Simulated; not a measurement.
**MoS2: the cell at several levels of theory**

How does the equilibrium cell of a MoS2 bilayer, stacking AB depend on the functional? It is relaxed with PBE-D3(BJ), r2SCAN+rVV10 and PBE-D4. This is a trial cell built on a prototype, not taken from a measured structure, and it needn't be the compound's ground state.

Program: an electronic-structure code. PAW datasets, plane waves, zero pressure. Spin-unpolarised throughout. Whether this structure exists isn't addressed.

### 1 The system as given

The sheet's in-plane cell has a = 3.468 Å, b = 3.468 Å (γ = 120.0°), and its outermost atoms lie 9.79 Å apart along the normal. Near Mo stand 6 S at 2.62 Å; near S stand 3 Mo at 2.62 Å.

The structure in full:

```
Mo S
1.0
     3.46818    0.00000    0.00000
    -1.73409    3.00354    0.00000
     0.00000    0.00000   28.00000
Mo S
2 4
Direct
  0.33333 0.66667 0.38565
  0.66667 0.33333 0.61435
  0.66667 0.33333 0.44612
  0.66667 0.33333 0.32518
  0.00000 0.00000 0.67482
  0.00000 0.00000 0.55388
```
Periodic in the plane only; c spans the vacuum.

### 2 Relaxation with PBE-D3(BJ)

File input.yaml:

```yaml
crystal:
  lattice:
    - [3.46818458, 0.0, 0.0]
    - [-1.73409229, 3.0035359513, 0.0]
    - [0.0, 0.0, 28.0]
  atoms:
    - { symbol: Mo, position: [0.3333333333, 0.6666666667, 0.3856471614] }
    - { symbol: S, position: [0.6666666667, 0.3333333333, 0.4461160714] }
    - { symbol: S, position: [0.6666666667, 0.3333333333, 0.3251782514] }
    - { symbol: Mo, position: [0.6666666667, 0.3333333333, 0.6143528386] }
    - { symbol: S, position: [0.0, 0.0, 0.6748217486] }
    - { symbol: S, position: [0.0, 0.0, 0.5538839286] }
  periodic: [true, true, false]
kpoints:
  mp_grid: { grid: [12, 12, 1] }
hamiltonian:
  xc: pbe
  dispersion: d3bj
scf:
  occupations: { method: fermi_dirac, width: 0.02 }
relax:
  f_tol: 0.005
  cell: {}
```

Launch:

```sh
dft run input.yaml --threads 4 --pin off --max-ram 5529MiB --backend cpu --events-out ev --progress --plain --runs-dir out
```

Output:

```text
Warning: crystal.periodic: the lattice vector that does not repeat stood 0.000° off the slab's normal, 28.000 Å along it as the deck builds it. The run solves the slab on a vector along the normal, 43.380 Å long, with every atom where it was (on the deck's vector they left 18.21 Å outside them, and the widest stretch free of ions among them is 3.02 Å). A fractional position that the run reports is one of the run's cell, which starts as this one, and not of the deck's: it goes into a deck with that cell's vectors. The slab on that cell runs as it stands in a deck that lists each atom with its symbol and moment, types crystal.periodic and leaves out crystal.checkpoint, crystal.saddle_side, crystal.structure_sha256, crystal.space_group, crystal.setting, crystal.reduce_to_primitive, crystal.supercell, crystal.defects and each atom's wyckoff. Where those keys changed the vectors of the plane, lay the indices of each lattice_plane and lattice_line anew on these rows. Along the normal they count this vector already. An outside_sphere can name other atoms there (type this run's as sites). In the order of the run's atom list the slab is: crystal.lattice: [[3.46818458, 0.0, 0.0], [-1.73409229, 3.0035359513, 0.0], [0.0, -0.0, 43.380035843200005]]; position: [0.33333333330000003, 0.6666666667, 0.24891912395440421]; position: [0.6666666666999999, 0.3333333333, 0.28794927796626185]; position: [0.6666666666999999, 0.3333333333, 0.2098889699425466]; position: [0.6666666666999999, 0.3333333333, 0.39653907947373135]; position: [0.0, 0.0, 0.43556923348558896]; position: [0.0, 0.0, 0.35750892546187374];
Warning: RAYON_NUM_THREADS=4 ignored (pool sized by the plan → 4); use --threads N
crystal.periodic: the lattice vector that does not repeat stood 0.000° off the slab's normal, 28.000 Å along it as the deck builds it. The run solves the slab on a vector along the normal, 43.380 Å long, with every atom where it was (on the deck's vector they left 18.21 Å outside them, and the widest stretch free of ions among them is 3.02 Å). A fractional position that the run reports is one of the run's cell, which starts as this one, and not of the deck's: it goes into a deck with that cell's vectors. The slab on that cell runs as it stands in a deck that lists each atom with its symbol and moment, types crystal.periodic and leaves out crystal.checkpoint, crystal.saddle_side, crystal.structure_sha256, crystal.space_group, crystal.setting, crystal.reduce_to_primitive, crystal.supercell, crystal.defects and each atom's wyckoff. Where those keys changed the vectors of the plane, lay the indices of each lattice_plane and lattice_line anew on these rows. Along the normal they count this vector already. An outside_sphere can name other atoms there (type this run's as sites). In the order of the run's atom list the slab is: crystal.lattice: [[3.46818458, 0.0, 0.0], [-1.73409229, 3.0035359513, 0.0], [0.0, -0.0, 43.380035843200005]]; position: [0.33333333330000003, 0.6666666667, 0.24891912395440421]; position: [0.6666666666999999, 0.3333333333, 0.28794927796626185]; position: [0.6666666666999999, 0.3333333333, 0.2098889699425466]; position: [0.6666666666999999, 0.3333333333, 0.39653907947373135]; position: [0.0, 0.0, 0.43556923348558896]; position: [0.0, 0.0, 0.35750892546187374];
Engine: dft, x86_64-unknown-linux-gnu
Pseudopotentials: kind: paw
Pseudopotential: Mo, paw, valence charge 14, recommended cutoff 420 eV (normal), Mo.paw
Pseudopotential: S, paw, valence charge 6, recommended cutoff 420 eV (normal), S.paw
Functional definition: PBE
  parameter kappa = 0.804
  parameter beta = 0.06672455060314922
  exchange = pbe_x(kappa = kappa, mu = beta*pi^2/3)
  correlation = pbe_c(beta = beta)
Crystal: 6 atoms, lattice volume = 451.882 Å³
Basis set: ecut = 420 eV, 8803 PW (Γ), exchange–correlation on 48×48×600 points (8 copies of the dense FFT grid, shifted against one another)
Bands: 32, of which v1, the nominal top of the filled ones, is band 26 counted from 1 (25 counted from 0)
Symmetry: 6 space group operations
Space group: P3m1 (ITA 156), of the structure as read, at distance tolerance 7.7e-5 Å
k-points: 19 of 144 (time reversal used)
Non-local potential: Mo, projectors of the file, l = 0: 3, l = 1: 2, l = 2: 2, l = 3: 1
Non-local potential: S, projectors of the file, l = 0: 2, l = 1: 2, l = 2: 2
PAW form: soft (Blöchl's): semilocal exchange-correlation on the pseudo side does not see the compensation charge
PAW one-centre angular grid: Mo, 590 points (default); XC on 64 Gauss nodes
PAW one-centre angular grid: S, 110 points (default); XC on 64 Gauss nodes
Initial density: superposition of atomic densities (neutral atoms: chi_scale 0, normalization atom), corrected by the library's trained network
Initial wavefunctions: pseudopotential atomic-orbital guess
Functional: x = pbe(κ = 0.804, μ = 0.2195149727645171), c = pbe(β = 0.06672455060314922)
SCF iter   1: F=—  HF=-13524.916917 eV  |F-HF|=—  |Δ(HF+E_count)|=         —  Δρ=2.72e-3  dr2=6.35e-2  ethr=1.77e-3  ⟨swp⟩=13.8  Hψ=4233  notcnv=0
preconditioner: auto → Resta (q_TF=auto, 1.903 Å⁻¹)  ε∞=3.7  [insulator: Δε(μ)=0.792 eV  Ē_g=6.321 eV  σ=0.020 eV  W_gap=1.00  n_scr=26 (ndim 8)  ℏωp=10.5 eV  f_vac=0.691  D(μ)=0.00/eV (n_scr^D=0)  ε∞_Penn≈3.7  vacuum switching on, ρ_ref=2.9e-3 e/Å³]
SCF iter   2: F=—  HF=-13524.927489 eV  |F-HF|=—  |Δ(HF+E_count)|=   1.06e-2  Δρ=2.05e-3  dr2=6.74e-2  ethr=1.22e-4  ⟨swp⟩=3.8  Hψ=1372  notcnv=0  defer=26
SCF iter   3: F=—  HF=-13524.923706 eV  |F-HF|=—  |Δ(HF+E_count)|=   3.78e-3  Δρ=1.04e-3  dr2=3.57e-3  ethr=1.22e-4  ⟨swp⟩=2.5  Hψ=929  notcnv=0  defer=26
SCF iter   4: F=—  HF=-13524.926065 eV  |F-HF|=—  |Δ(HF+E_count)|=   2.36e-3  Δρ=4.25e-4  dr2=2.76e-3  ethr=6.87e-6  ⟨swp⟩=3.5  Hψ=1358  notcnv=0  defer=26
SCF iter   5: F=—  HF=-13524.925923 eV  |F-HF|=—  |Δ(HF+E_count)|=   1.43e-4  Δρ=1.23e-4  dr2=8.40e-5  ethr=5.31e-6  ⟨swp⟩=2.3  Hψ=869  notcnv=0  defer=26
SCF iter   6: F=—  HF=-13524.925801 eV  |F-HF|=—  |Δ(HF+E_count)|=   1.22e-4  Δρ=3.88e-5  dr2=2.09e-5  ethr=1.62e-7  ⟨swp⟩=3.3  Hψ=1367  notcnv=0  defer=26
SCF iter   7: F=—  HF=-13524.925802 eV  |F-HF|=—  |Δ(HF+E_count)|=   3.98e-7  Δρ=1.47e-5  dr2=3.20e-6  ethr=4.02e-8  ⟨swp⟩=2.3  Hψ=810  notcnv=0  defer=26
SCF iter   8: F=—  HF=-13524.925802 eV  |F-HF|=—  |Δ(HF+E_count)|=   5.77e-7  Δρ=5.48e-6  dr2=1.15e-6  ethr=6.15e-9  ⟨swp⟩=3.4  Hψ=1189  notcnv=0  defer=26
SCF iter   9: F=-13524.925802 eV  HF=-13524.925802 eV  |F-HF|=4.73e-8  |Δ(HF+E_count)|=   3.58e-8  Δρ=2.51e-6  dr2=8.70e-8  ethr=1.92e-10  ⟨swp⟩=5.6  Hψ=3200  notcnv=0
SCF 1 converged in 9 iterations: F = -13524.925802 eV  dr2 = 8.70e-8
relax step   1: F+E_penalty+E_count = -13524.92580219 eV  Δ(F+E_penalty+E_count) = +0.000e0 eV  max|allowed force component| = 2.820e0 eV/Å  Δτ_max = 0.0000 Å  P = -29.140 N/m  Ω = 451.882 Å³  fix = [c, alpha, beta]  reactions: c +0.000 N/m  (9 SCF iters, dr2 threshold 1.00e-7 eV, accepted)
Crystal: 6 atoms, lattice volume = 429.266 Å³
Basis set: ecut = 420 eV, 8413 PW (Γ), exchange–correlation on 48×48×600 points (8 copies of the dense FFT grid, shifted against one another)
Initial density: handed on by an earlier stage of this run
Initial wavefunctions: those handed on with the density
iter 1 solved again at ethr=5.48e-4 eV; its pass at ethr=3.10e-3 eV (dr2=2.85e-1 eV) is discarded
SCF iter   1: F=—  HF=-13526.978992 eV  |F-HF|=—  |Δ(HF+E_count)|=         —  Δρ=6.94e-3  dr2=2.90e-1  ethr=5.48e-4  ⟨swp⟩=2.0  Hψ=4975  notcnv=0
preconditioner: auto → LDOS  [insulator: Δε(μ)=0.109 eV  Ē_g=7.118 eV  σ=0.020 eV  W_gap=0.87  n_scr=26 (ndim 8)  ℏωp=10.8 eV  f_vac=0.700  D(μ)=0.12/eV (n_scr^D=2)  ε∞_Penn≈3.3  β→1.0]
SCF iter   2: F=—  HF=-13527.303081 eV  |F-HF|=—  |Δ(HF+E_count)|=   3.24e-1  Δρ=1.35e-2  dr2=2.51e0  ethr=5.48e-4  ⟨swp⟩=5.5  Hψ=1732  notcnv=0  defer=4  recentre
preconditioner: auto → Resta (q_TF=auto, 1.919 Å⁻¹)  ε∞=3.1  [insulator: Δε(μ)=0.396 eV  Ē_g=7.443 eV  σ=0.020 eV  W_gap=1.00  n_scr=26 (ndim 8)  ℏωp=10.8 eV  f_vac=0.700  D(μ)=0.00/eV (n_scr^D=0)  ε∞_Penn≈3.1  vacuum switching on, ρ_ref=4.0e-3 e/Å³  β→0.5]
SCF iter   3: F=—  HF=-13526.933696 eV  |F-HF|=—  |Δ(HF+E_count)|=   3.69e-1  Δρ=3.23e-3  dr2=4.42e-2  ethr=5.48e-4  ⟨swp⟩=5.2  Hψ=1835  notcnv=0  defer=31
SCF iter   4: F=—  HF=-13526.927886 eV  |F-HF|=—  |Δ(HF+E_count)|=   5.81e-3  Δρ=5.48e-4  dr2=2.36e-3  ethr=8.50e-5  ⟨swp⟩=3.3  Hψ=1249  notcnv=0  defer=29
SCF iter   5: F=—  HF=-13526.927852 eV  |F-HF|=—  |Δ(HF+E_count)|=   3.36e-5  Δρ=2.93e-4  dr2=1.08e-3  ethr=4.53e-6  ⟨swp⟩=3.5  Hψ=1279  notcnv=0  defer=31
SCF iter   6: F=—  HF=-13526.927787 eV  |F-HF|=—  |Δ(HF+E_count)|=   6.51e-5  Δρ=1.37e-4  dr2=1.82e-4  ethr=2.08e-6  ⟨swp⟩=2.7  Hψ=839  notcnv=0  defer=28
SCF iter   7: F=—  HF=-13526.927611 eV  |F-HF|=—  |Δ(HF+E_count)|=   1.76e-4  Δρ=4.86e-5  dr2=3.07e-5  ethr=3.51e-7  ⟨swp⟩=2.5  Hψ=988  notcnv=0  defer=28
SCF iter   8: F=—  HF=-13526.927612 eV  |F-HF|=—  |Δ(HF+E_count)|=   1.45e-7  Δρ=2.84e-5  dr2=1.11e-5  ethr=5.91e-8  ⟨swp⟩=3.1  Hψ=1087  notcnv=0  defer=28
SCF iter   9: F=—  HF=-13526.927611 eV  |F-HF|=—  |Δ(HF+E_count)|=   5.08e-7  Δρ=1.04e-5  dr2=1.30e-6  ethr=2.13e-8  ⟨swp⟩=2.9  Hψ=1007  notcnv=0  defer=28
SCF iter  10: F=-13526.927611 eV  HF=-13526.927611 eV  |F-HF|=7.50e-8  |Δ(HF+E_count)|=   1.81e-8  Δρ=2.51e-6  dr2=1.21e-7  ethr=1.15e-9  ⟨swp⟩=6.6  Hψ=2725  notcnv=0
SCF 2 converged in 10 iterations: F = -13526.927611 eV  dr2 = 1.21e-7
relax step   2: F+E_penalty+E_count = -13526.92761106 eV  Δ(F+E_penalty+E_count) = -2.002e0 eV  max|allowed force component| = 6.184e-2 eV/Å  Δτ_max = 0.1952 Å  P = -18.873 N/m  Ω = 429.266 Å³  energy of the carried Pulay correction = +4.583e-4 eV  fix = [c, alpha, beta]  reactions: c -0.000 N/m  (10 SCF iters, dr2 threshold 6.00e-7 eV, accepted)
Crystal: 6 atoms, lattice volume = 388.003 Å³
Basis set: ecut = 420 eV, 7705 PW (Γ), exchange–correlation on 48×48×600 points (8 copies of the dense FFT grid, shifted against one another)
iter 1 solved again at ethr=2.32e-4 eV; its pass at ethr=3.10e-3 eV (dr2=1.20e-1 eV) is discarded
SCF iter   1: F=—  HF=-13527.727632 eV  |F-HF|=—  |Δ(HF+E_count)|=         —  Δρ=3.75e-3  dr2=1.22e-1  ethr=2.32e-4  ⟨swp⟩=2.9  Hψ=5789  notcnv=0
preconditioner: auto → Resta (q_TF=auto, 1.952 Å⁻¹)  ε∞=3.2  [insulator: Δε(μ)=0.859 eV  Ē_g=7.683 eV  σ=0.020 eV  W_gap=1.00  n_scr=26 (ndim 8)  ℏωp=11.3 eV  f_vac=0.698  D(μ)=0.00/eV (n_scr^D=0)  ε∞_Penn≈3.2  vacuum switching on, ρ_ref=4.3e-3 e/Å³]
SCF iter   2: F=—  HF=-13527.701579 eV  |F-HF|=—  |Δ(HF+E_count)|=   2.61e-2  Δρ=2.04e-3  dr2=1.81e-2  ethr=2.32e-4  ⟨swp⟩=2.9  Hψ=1069  notcnv=0  defer=1
SCF iter   3: F=—  HF=-13527.701371 eV  |F-HF|=—  |Δ(HF+E_count)|=   2.08e-4  Δρ=1.40e-3  dr2=1.98e-2  ethr=3.47e-5  ⟨swp⟩=4.0  Hψ=1627  notcnv=0  defer=4
SCF iter   4: F=—  HF=-13527.698810 eV  |F-HF|=—  |Δ(HF+E_count)|=   2.56e-3  Δρ=4.53e-4  dr2=6.53e-4  ethr=3.47e-5  ⟨swp⟩=2.9  Hψ=960  notcnv=0  defer=2
SCF iter   5: F=—  HF=-13527.699126 eV  |F-HF|=—  |Δ(HF+E_count)|=   3.16e-4  Δρ=2.08e-4  dr2=5.07e-4  ethr=1.25e-6  ⟨swp⟩=3.4  Hψ=1353  notcnv=0  defer=2
SCF iter   6: F=—  HF=-13527.698977 eV  |F-HF|=—  |Δ(HF+E_count)|=   1.49e-4  Δρ=1.15e-4  dr2=9.64e-5  ethr=9.74e-7  ⟨swp⟩=2.7  Hψ=873  notcnv=0  defer=1
SCF iter   7: F=—  HF=-13527.698977 eV  |F-HF|=—  |Δ(HF+E_count)|=   6.05e-7  Δρ=5.66e-5  dr2=3.22e-5  ethr=1.85e-7  ⟨swp⟩=3.6  Hψ=1334  notcnv=0  defer=1
SCF iter   8: F=—  HF=-13527.698973 eV  |F-HF|=—  |Δ(HF+E_count)|=   3.26e-6  Δρ=2.52e-5  dr2=6.23e-6  ethr=6.19e-8  ⟨swp⟩=2.3  Hψ=921  notcnv=0  defer=1
SCF iter   9: F=—  HF=-13527.698973 eV  |F-HF|=—  |Δ(HF+E_count)|=   3.01e-7  Δρ=7.79e-6  dr2=1.55e-6  ethr=1.20e-8  ⟨swp⟩=3.5  Hψ=1191  notcnv=0  defer=1
SCF iter  10: F=-13527.698973 eV  HF=-13527.698973 eV  |F-HF|=3.68e-8  |Δ(HF+E_count)|=   1.10e-7  Δρ=3.17e-6  dr2=5.18e-8  ethr=1.15e-9  ⟨swp⟩=6.6  Hψ=2753  notcnv=0
SCF 3 converged in 10 iterations: F = -13527.698973 eV  dr2 = 5.18e-8
relax step   3: F+E_penalty+E_count = -13527.69897296 eV  Δ(F+E_penalty+E_count) = -7.714e-1 eV  max|allowed force component| = 3.822e-1 eV/Å  Δτ_max = 0.0487 Å  P = -5.071 N/m  Ω = 388.003 Å³  energy of the carried Pulay correction = +1.358e-3 eV  fix = [c, alpha, beta]  reactions: c -0.000 N/m  (10 SCF iters, dr2 threshold 6.00e-7 eV, accepted)
[... 14 lines left out ...]
relax step   4: F+E_penalty+E_count = -13527.79595832 eV  Δ(F+E_penalty+E_count) = -9.699e-2 eV  max|allowed force component| = 1.651e-1 eV/Å  Δτ_max = 0.1917 Å  P = +0.916 N/m  Ω = 370.254 Å³  energy of the carried Pulay correction = +1.773e-3 eV  fix = [c, alpha, beta]  reactions: c +0.000 N/m  (9 SCF iters, dr2 threshold 6.00e-7 eV, accepted)
[... 14 lines left out ...]
relax step   5: F+E_penalty+E_count = -13527.80094057 eV  Δ(F+E_penalty+E_count) = -4.982e-3 eV  max|allowed force component| = 2.396e-2 eV/Å  Δτ_max = 0.0751 Å  P = -0.054 N/m  Ω = 373.979 Å³  energy of the carried Pulay correction = +1.685e-3 eV  fix = [c, alpha, beta]  reactions: c -0.000 N/m  (9 SCF iters, dr2 threshold 6.00e-7 eV, accepted)
[... 14 lines left out ...]
relax step   6: F+E_penalty+E_count = -13527.80165043 eV  Δ(F+E_penalty+E_count) = -7.099e-4 eV  max|allowed force component| = 5.129e-2 eV/Å  Δτ_max = 0.0558 Å  P = -0.118 N/m  Ω = 374.031 Å³  energy of the carried Pulay correction = +1.684e-3 eV  fix = [c, alpha, beta]  reactions: c -0.000 N/m  (10 SCF iters, dr2 threshold 3.59e-8 eV, accepted)
[... 13 lines left out ...]
relax step   7: F+E_penalty+E_count = -13527.80224203 eV  Δ(F+E_penalty+E_count) = -5.916e-4 eV  max|allowed force component| = 3.097e-3 eV/Å  Δτ_max = 0.0183 Å  P = +0.007 N/m  Ω = 373.575 Å³  energy of the carried Pulay correction = +1.694e-3 eV  fix = [c, alpha, beta]  reactions: c +0.000 N/m  (9 SCF iters, dr2 threshold 1.64e-7 eV, accepted)
Initial wavefunctions: pseudopotential atomic-orbital guess (no wavefunctions were taken with the density)
iter 1 solved again at ethr=8.77e-8 eV; its pass at ethr=3.10e-3 eV (dr2=4.56e-5 eV) is discarded
SCF iter   1: F=—  HF=-13527.800454 eV  |F-HF|=—  |Δ(HF+E_count)|=         —  Δρ=1.18e-4  dr2=6.67e-6  ethr=8.77e-8  ⟨swp⟩=6.6  Hψ=8220  notcnv=0
preconditioner: auto → Resta (q_TF=auto, 1.964 Å⁻¹)  ε∞=3.2  [insulator: Δε(μ)=1.196 eV  Ē_g=7.791 eV  σ=0.020 eV  W_gap=1.00  n_scr=26 (ndim 8)  ℏωp=11.5 eV  f_vac=0.704  D(μ)=0.00/eV (n_scr^D=0)  ε∞_Penn≈3.2  vacuum switching on, ρ_ref=4.4e-3 e/Å³]
SCF iter   2: F=—  HF=-13527.800502 eV  |F-HF|=—  |Δ(HF+E_count)|=   4.80e-5  Δρ=5.92e-5  dr2=1.56e-6  ethr=1.28e-8  ⟨swp⟩=2.3  Hψ=1047  notcnv=0
SCF iter   3: F=—  HF=-13527.800283 eV  |F-HF|=—  |Δ(HF+E_count)|=   2.18e-4  Δρ=6.71e-6  dr2=8.69e-7  ethr=3.00e-9  ⟨swp⟩=2.9  Hψ=1228  notcnv=0
SCF iter   4: F=—  HF=-13527.800283 eV  |F-HF|=—  |Δ(HF+E_count)|=   6.59e-8  Δρ=3.38e-6  dr2=6.48e-8  ethr=1.67e-9  ⟨swp⟩=2.9  Hψ=966  notcnv=0
SCF iter   5: F=—  HF=-13527.800283 eV  |F-HF|=—  |Δ(HF+E_count)|=   5.67e-9  Δρ=1.15e-6  dr2=4.43e-9  ethr=1.25e-10  ⟨swp⟩=3.2  Hψ=1145  notcnv=0
SCF iter   6: F=—  HF=-13527.800283 eV  |F-HF|=—  |Δ(HF+E_count)|=  5.49e-10  Δρ=5.54e-7  dr2=2.98e-9  ethr=8.51e-12  ⟨swp⟩=3.6  Hψ=1331  notcnv=0
SCF iter   7: F=—  HF=-13527.800283 eV  |F-HF|=—  |Δ(HF+E_count)|=  4.00e-10  Δρ=1.25e-7  dr2=5.35e-11  ethr=5.72e-12  ⟨swp⟩=2.3  Hψ=851  notcnv=0
SCF iter   8: F=—  HF=-13527.800283 eV  |F-HF|=—  |Δ(HF+E_count)|=  6.73e-11  Δρ=4.62e-8  dr2=3.98e-11  ethr=1.00e-12  ⟨swp⟩=10.7  Hψ=4463  notcnv=0
SCF iter   9: F=-13527.800283 eV  HF=-13527.800283 eV  |F-HF|=7.09e-11  |Δ(HF+E_count)|=  7.28e-12  Δρ=2.39e-8  dr2=6.47e-12  ethr=1.00e-12  ⟨swp⟩=7.0  Hψ=3389  notcnv=0
SCF 8 converged in 9 iterations: F = -13527.800283 eV  dr2 = 6.47e-12
relax step   8: F+E_penalty+E_count = -13527.80028344 eV  Δ(F+E_penalty+E_count) = +1.959e-3 eV  max|allowed force component| = 3.405e-3 eV/Å  Δτ_max = 0.0000 Å  P = +0.009 N/m  Ω = 373.575 Å³  fix = [c, alpha, beta]  reactions: c +0.000 N/m  stress off target by 8.94e-3 N/m on what of the cell is left free  SCF on the basis re-selected at this cell (its energy is not comparable with the rows above)  (9 SCF iters)
basis re-selected at this cell: Δ(F+E_penalty+E_count) = +1.959e-3 eV, ΔP = +0.002 N/m vs the last step (what re-selecting the basis moved, of the pressure what is left beyond the Pulay correction that the steps carried, after the strain that the cell walked since its last selection, with what the two solves' SCF thresholds leave and, on support functions, any second-order correction that the steps lacked; it is no measure of the basis error at this ecutwfc). This SCF's stress stands 8.94e-3 N/m from its target on what of the cell is left free (relax.cell.stress_2d_tol is 5.00e-2 N/m) and its largest allowed force component is 3.41e-3 eV/Å (relax.f_tol is 5.00e-3 eV/Å): within both
SCF converged after 9 iterations
Free energy (F): -13527.800283 eV
Harris-Foulkes:  -13527.800283 eV  (|F-HF|=7.09e-11)
Internal energy: -13527.800283 eV  (E = F + TS)
E sigma→0 (E₀):  -13527.800283 eV
Fermi energy:    -4.802114 eV
--- Per-component energies (eV) ---
  E_band       = -1152.648971
  E_kinetic    = 1313.424356
  E_local      = -205751.509055  (includes V_loc(G=0)·N_el)
  E_nonlocal   = 398.430428
  E_hartree    = 102002.263634
  E_xc         = -757.551963
  E_vxc        = -810.734190  (∫ρ·V_xc dr)
  E_paw        = -8803.144931  (= ΣΔE_a)
  E_vpaw       = -306.788095  (= ΣTr[D̂ρ^β])
  E_aug_tail   = 0.000079  (compensation charges beyond the density's cutoff)
  E_ewald      = 98072.544419
  E_disp       = -2.257251  (pairwise vdW)
  E_smearing   = -0.000000  (= −TS)
  E_closure    = -0.000000  (closes the sum)
  Σ components = -13527.800283   (vs F -13527.800283, Δ=0.00e0)
--- Forces (eV/Å), atoms counted from 1 ---
  atom   1  Mo    -0.00000000    -0.00000000     0.00045701
  atom   2  S      0.00000000    -0.00000000     0.00340522
  atom   3  S      0.00000000    -0.00000000    -0.00029450
  atom   4  Mo     0.00000000    -0.00000000    -0.00092914
  atom   5  S      0.00000000    -0.00000000     0.00020825
  atom   6  S      0.00000000    -0.00000000    -0.00284683
  max |Σ_I F_I| component: 6.20e-9 eV/Å
--- 2D stress c σ (N/m, compression-positive) ---
        0.008938       0.000000      -0.000000
        0.000000       0.008938      -0.000000
       -0.000000      -0.000000       0.000000
  P = ½ c Tr σ = 0.0089 N/m
--- Relaxed structure (7 steps of the walk, 7 accepted, 1 SCFs on fresh bases) ---
  F+E_penalty+E_count = -13527.80028344 eV   max|allowed force component| = 3.405e-3 eV/Å   (the final SCF, on the basis selected at the relaxed cell)
  cell:  # Å, volume = 373.5750 Å³
    - [3.1533970422497806, -8.704310482213915e-34, 3.798809597622304e-127]
    - [-1.5766985211248903, 2.7309219468070207, 6.554871385764332e-127]
    - [4.751549195405523e-126, 1.2210501550908994e-125, 43.380035843200005]
  atoms:
    - { symbol: Mo, position: [0.33333333333333337, 0.6666666666666667, 0.25328547176978733] }
    - { symbol: S, position: [0.6666666666666667, 0.3333333333333334, 0.28933187229855684] }
    - { symbol: S, position: [0.6666666666666667, 0.3333333333333334, 0.2171462081547144] }
    - { symbol: Mo, position: [0.6666666666666667, 0.3333333333333334, 0.3921887371767721] }
    - { symbol: S, position: [6.167905693080021e-18, 1.2335811384544455e-17, 0.42830766827814803] }
    - { symbol: S, position: [6.167905693080021e-18, 1.2335811384544455e-17, 0.35611465260642783] }
```

Wall time 30 s (4 threads of Intel Xeon 6975P-C (Granite Rapids), shared host); peak memory 0.85 GiB.

The path of the relaxation:

| step | energy change (meV/atom) | largest force (eV/Å) | area (Å²/atom) |
| --- | --- | --- | --- |
| 1 | 0.0 | 2.8204 | 1.736 |
| 2 | -333.6 | 0.0618 | 1.649 |
| 3 | -462.2 | 0.3822 | 1.491 |
| 4 | -478.4 | 0.1651 | 1.423 |
| 5 | -479.2 | 0.0240 | 1.437 |
| 6 | -479.3 | 0.0513 | 1.437 |
| 7 | -479.4 | 0.0031 | 1.435 |
| 8 | -479.1 | 0.0034 | 1.435 |

The table lists every geometry solved, with passes on a fresh basis, whose energies don't compare exactly with the rows above.

|  | before | after | change |
| --- | --- | --- | --- |
| a (Å) | 3.468 | 3.153 | -9.08 % |
| area (Å²/atom) | 1.736 | 1.435 | -17.33 % |
| shortest distance (Å) | 2.622 | 2.400 | -8.48 % |
| thickness (Å) | 9.790 | 9.160 | -0.630 Å |

[end of part 1 of 2]
